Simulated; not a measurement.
Input

```yaml
crystal:
  lattice:
    - [4.3651933983, 0.0, 0.0]
    - [-2.1825966991, 3.7803683753, 0.0]
    - [0.0, 0.0, 2.3598560658]
  atoms:
    - { symbol: Cr, position: [0.0, 1.0, 0.0], spin: 0.0 }
    - { symbol: Cr, position: [0.3333333333, 0.6666666667, 0.5], spin: 0.063 }
    - { symbol: Cr, position: [0.6666666667, 0.3333333333, 0.5], spin: 0.063 }
hamiltonian:
  xc: revpbe
  pseudopotentials:
    kind: paw
    paw:
      Cr: "pseudopotentials/Cr.paw"
basis:
  ecutwfc: 420
  fft_grid_basis: typed
kpoints:
  mp_grid: { grid: [10, 10, 15], shift: [0, 0, 0] }
magnetization:
  spin_polarized: true
scf:
  occupations: { method: fermi_dirac, width: 0.05 }
  lower_state_search: "off"
output:
  stress: true
  write_density: true
  write_potential: true
  elf: true
  volumetric_format: npy
```

Terminal output

```
Engine: dft, aarch64-unknown-linux-gnu
Pseudopotentials: kind: paw
Pseudopotential: Cr, paw, valence charge 14, recommended cutoff 420 eV (normal) 
Functional definition: revPBE
  parameter kappa = 1.245
  parameter beta = 0.06672455060314922
  exchange = pbe_x(kappa = kappa, mu = beta*pi^2/3)
  correlation = pbe_c(beta = beta)
Crystal: 3 atoms, lattice volume = 38.942 Å³
Basis set: ecut = 420 eV, 769 PW (Γ)
Bands: 26, of which v1, the nominal top of the filled ones, is band 21 counted from 1 (20 counted from 0)
Symmetry: 24 space group operations
Space group: P6/mmm (ITA 191), of the structure as read, at distance tolerance 3.4e-5 Å
Magnetic group: BNS 191.233 (UNI 1463), of the structure as read, at distance tolerance 3.4e-5 Å
k-points: 112 of 1500
Non-local potential: Cr, projectors of the file, l = 0: 3, l = 1: 2, l = 2: 3, l = 3: 1
PAW form: soft (Blöchl's): semilocal exchange-correlation on the pseudo side does not see the compensation charge
PAW frozen core: Cr, regenerated for the run's functional, and the local potential with it (the file was generated under x = pbe(κ = 0.804, μ = 0.2195149727645171), c = pbe(β = 0.06672455060314922))
PAW one-centre angular grid: Cr, 590 points (default); XC on 64 Gauss nodes
Initial density: superposition of atomic densities (chi_scale 0.1, normalization cell)
Starting moments: Σ|m| = 0.126 μB on 2 of 3 sites
Initial wavefunctions: pseudopotential atomic-orbital guess
Functional: x = revpbe(κ = 1.245, μ = 0.2195149727645171), c = pbe(β = 0.06672455060314922)
SCF iter   1: F=—  HF=-10146.290802 eV  |F-HF|=—  |Δ(HF+E_count)|=         —  Δρ=1.14e-1 (↑1.14e-1 ↓1.13e-1)  dr2=1.72e1  dr2_m=7.28e-4  M=0.115 μB ∫|m|=0.116 μB  β_m=0.30  ethr=3.10e-3  ⟨swp⟩=3.1  Hψ=18372  notcnv=0
SCF iter   2: F=—  HF=-10142.840935 eV  |F-HF|=—  |Δ(HF+E_count)|=    3.45e0  Δρ=5.71e-2 (↑5.71e-2 ↓5.64e-2)  dr2=4.62e0  dr2_m=2.43e-4  M=0.116 μB ∫|m|=0.118 μB  β_m=0.30  ethr=3.10e-3  ⟨swp⟩=2.1  Hψ=12809  notcnv=0
SCF iter   3: F=—  HF=-10141.791931 eV  |F-HF|=—  |Δ(HF+E_count)|=    1.05e0  Δρ=2.83e-2 (↑2.74e-2 ↓2.83e-2)  dr2=1.41e0  dr2_m=2.47e-4  M=0.097 μB ∫|m|=0.103 μB  β_m=0.30  ethr=3.10e-3  ⟨swp⟩=2.8  Hψ=12023  notcnv=0
SCF iter   4: F=—  HF=-10141.835314 eV  |F-HF|=—  |Δ(HF+E_count)|=   4.34e-2  Δρ=3.87e-2 (↑3.87e-2 ↓3.86e-2)  dr2=3.18e0  dr2_m=7.31e-5  M=0.118 μB ∫|m|=0.121 μB  β_m=1.00  ethr=3.10e-3  ⟨swp⟩=2.1  Hψ=8549  notcnv=0
SCF iter   5: F=—  HF=-10141.664003 eV  |F-HF|=—  |Δ(HF+E_count)|=   1.71e-1  Δρ=6.72e-3 (↑6.72e-3 ↓6.54e-3)  dr2=7.43e-2  dr2_m=1.60e-5  M=0.117 μB ∫|m|=0.124 μB  β_m=1.00  ethr=3.10e-3  ⟨swp⟩=3.0  Hψ=9472  notcnv=0
SCF iter   6: F=—  HF=-10141.654947 eV  |F-HF|=—  |Δ(HF+E_count)|=   9.06e-3  Δρ=1.42e-3 (↑1.42e-3 ↓1.28e-3)  dr2=2.20e-3  dr2_m=1.82e-5  M=0.121 μB ∫|m|=0.130 μB  β_m=1.00  ethr=1.77e-4  ⟨swp⟩=2.4  Hψ=9811  notcnv=0
...
SCF iter  46: F=—  HF=-10141.663586 eV  |F-HF|=—  |Δ(HF+E_count)|=   5.67e-5  Δρ=6.94e-5 (↑6.94e-5 ↓6.21e-5)  dr2=2.42e-7  dr2_m=1.46e-6  M=0.387 μB ∫|m|=0.616 μB  β_m=0.56  ethr=7.01e-11  ⟨swp⟩=4.1  Hψ=17065  notcnv=0
SCF iter  47: F=—  HF=-10141.663589 eV  |F-HF|=—  |Δ(HF+E_count)|=   2.17e-6  Δρ=3.32e-5 (↑2.85e-5 ↓3.32e-5)  dr2=1.01e-7  dr2_m=3.05e-7  M=0.387 μB ∫|m|=0.650 μB  β_m=0.63  ethr=7.01e-11  ⟨swp⟩=5.1  Hψ=37407  notcnv=0
iter 48 did not close the SCF: its close was put off for a magnetic moment that had not settled (scf_convergence_deferred on its scf_iter line)
SCF iter  48: F=-10141.663590 eV  HF=-10141.663590 eV  |F-HF|=4.51e-9  |Δ(HF+E_count)|=   1.33e-6  Δρ=1.10e-5 (↑1.02e-5 ↓1.10e-5)  dr2=4.50e-8  dr2_m=3.10e-8  M=0.384 μB ∫|m|=0.642 μB  β_m=0.75  ethr=7.01e-11  ⟨swp⟩=8.1  Hψ=36960  notcnv=0
iter 49 did not close the SCF: its close was put off for a magnetic moment that had not settled (scf_convergence_deferred on its scf_iter line)
SCF iter  49: F=-10141.663590 eV  HF=-10141.663590 eV  |F-HF|=3.23e-9  |Δ(HF+E_count)|=   2.02e-7  Δρ=2.61e-6 (↑2.61e-6 ↓1.85e-6)  dr2=4.52e-9  dr2_m=9.49e-10  M=0.383 μB ∫|m|=0.637 μB  β_m=0.84  ethr=7.01e-11  ⟨swp⟩=4.1  Hψ=30169  notcnv=0
SCF iter  50: F=-10141.663590 eV  HF=-10141.663590 eV  |F-HF|=1.14e-9  |Δ(HF+E_count)|=   1.56e-9  Δρ=1.11e-6 (↑7.33e-7 ↓1.11e-6)  dr2=1.27e-9  dr2_m=8.19e-11  M=0.383 μB ∫|m|=0.637 μB  ethr=1.08e-11  ⟨swp⟩=3.3  Hψ=25061  notcnv=0
SCF 1 converged in 50 iterations: F = -10141.663590 eV  dr2 = 1.27e-9
SCF converged after 50 iterations
Magnetization: 0.3833 μB (21.1917 up, 20.8083 down)
Absolute magnetization: 0.6373 μB (∫|ρ↑−ρ↓|, with the PAW one-centre terms)
Spin contamination: 0.0480 ħ² per cell (⟨S²⟩ above its minimum at these occupations)
Per-site moments (μB) at R_I (Å): [(-0.10208395911236005, 0.9734406271425), (0.22596223654771766, 0.9734406271425), (0.22596223654771766, 0.9734406271425)]
Free energy (F): -10141.663590 eV
Harris-Foulkes:  -10141.663590 eV  (|F-HF|=1.14e-9)
Internal energy: -10141.617993 eV  (E = F + TS)
E sigma→0 (E₀):  -10141.640792 eV
Entropy (-TS):   -0.045597 eV (-15.199 meV/atom)
Fermi energy:    16.970488 eV
--- Per-component energies (eV) ---
  E_band       = -527.902525
  E_kinetic    = 1023.889070
  E_local      = -3865.855656  (includes V_loc(G=0)·N_el)
  E_nonlocal   = 234.028391
  E_hartree    = 1664.454586
  E_xc         = -417.661665
  E_vxc        = -532.010366  (∫ρ·V_xc dr)
  E_paw        = -3594.059255  (= ΣΔE_a)
  E_vpaw       = -716.864130  (= ΣTr[D̂ρ^β])
  E_aug_tail   = 0.000920  (compensation charges beyond the density's cutoff)
  E_ewald      = -5186.305112
  E_core_change = -0.109273  (= ΣΔE_core)
  E_smearing   = -0.045597  (= −TS)
  E_closure    = 0.000000  (closes the sum)
  Σ components = -10141.663590   (vs F -10141.663590, Δ=0.00e0)
--- Stress (GPa, compression-positive) ---
      -14.342094       0.000000       0.000000
        0.000000     -14.342094       0.000000
        0.000000       0.000000     -14.810812
  P = ⅓ Tr σ = -14.4983 GPa (-144.983 kbar)
--- Band table (eV; the first three rows and the last of 224) ---
  k-point 0 ↑: bands = ["-54.9086", "-54.7896", "-54.7568", "-26.2904", "-26.2904", "-26.1302", "-26.1302", "-25.8262", "-25.8262", "-25.7058", "-25.6272", "-25.5895", "9.5755", "13.6505", "14.8062", "14.9875", "14.9875", "15.0062", "15.0062", "15.3316", "16.6360", "16.6360", "18.1035", "18.1035", "18.1562", "18.1562"]
  k-point 1 ↑: bands = ["-54.9019", "-54.7837", "-54.7513", "-26.2853", "-26.2853", "-26.1227", "-26.1227", "-25.8251", "-25.8251", "-25.7460", "-25.6660", "-25.6304", "9.7150", "13.7876", "14.9452", "14.9452", "14.9788", "14.9788", "14.9895", "15.4696", "16.6362", "16.6362", "18.0676", "18.0676", "18.0739", "18.0739"]
  k-point 2 ↑: bands = ["-54.8830", "-54.7669", "-54.7358", "-26.2710", "-26.2710", "-26.1012", "-26.1012", "-25.8588", "-25.8222", "-25.8222", "-25.7752", "-25.7452", "10.1213", "14.1699", "14.8094", "14.8094", "14.8938", "14.8938", "15.5210", "15.8794", "16.6400", "16.6400", "17.8173", "17.8173", "18.0269", "18.0269"]
  k-point 111 ↓: bands = ["-54.7415", "-54.4607", "-54.4481", "-26.5678", "-26.4027", "-26.3808", "-26.0272", "-26.0186", "-25.9068", "-25.7542", "-25.7043", "-25.5279", "13.1907", "14.1417", "14.3877", "14.6647", "14.8452", "15.5768", "16.4157", "16.6943", "16.7625", "17.0694", "17.2460", "19.0443", "19.1401", "19.2955"]
```

The revPBE equation of state behind this (3 atoms in its input) took 46 s of wall time on 2 threads (processor not recorded). The program was a development build.
